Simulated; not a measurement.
# Be3P: before and after

Computed with DFT PBE, scalar-relativistic, plane waves, PAW. Settings: cutoff 420 eV, Γ-centred meshes no coarser than 0.19 Å⁻¹ for metals and 0.3 Å⁻¹ for insulators (2π included), Gaussian smearing.

The start was the A15 type (Pm-3n, No. 223), relaxed within its symmetry. A cell of 8 atoms (1 times the primitive one) was then disturbed at random, relaxed without symmetry and relaxed once more on a fine mesh. For metals, differences of a few meV/atom aren't resolved.

Before:

Space group Pm-3n (No. 223). a = 4.250 Å, b = 4.250 Å, c = 4.250 Å, α = 90.00°, β = 90.00°, γ = 90.00°
```
atom site symmetry x y z
  Be    6c     -4m.2  0.0000  0.5000  0.2500
   P    2a m-3.  0.0000  0.0000  0.0000
```

After:

```
Be P
1.0
     3.98921    0.00000    0.00000
    -0.54418    4.83765    0.00000
    -1.47818   -2.27639    4.57527
Be P
6 2
Direct
  0.36197 0.99907 0.78620
  0.10981 0.71211 0.99431
  0.63803 0.00093 0.21380
  0.52390 0.52890 0.81247
  0.89019 0.28789 0.00569
  0.47610 0.47110 0.18753
  0.79252 0.81169 0.63898
  0.20748 0.18831 0.36102
```

Is this a distortion of the same structure or a reconstruction, and what lowers the energy?

A reconstruction, from Pm-3n (No. 223) to P-1 (No. 2). Each Be has on average 6.3 Be contacts in place of 10, shorter on average (2.51 → 2.30 Å); Be–P bonds form, at 2.14 Å where the closest pair was 2.38 Å apart.

What does it gain?

316 meV/atom, with the volume going from 9.60 to 11.04 Å³/atom. Against the elements the energy goes from 0.36 to 0.05 eV/atom, so the compound stays hypothetical.

Cost: 4 runs of about 20 core-minutes in all, on Arm Neoverse V2 (shared hosts).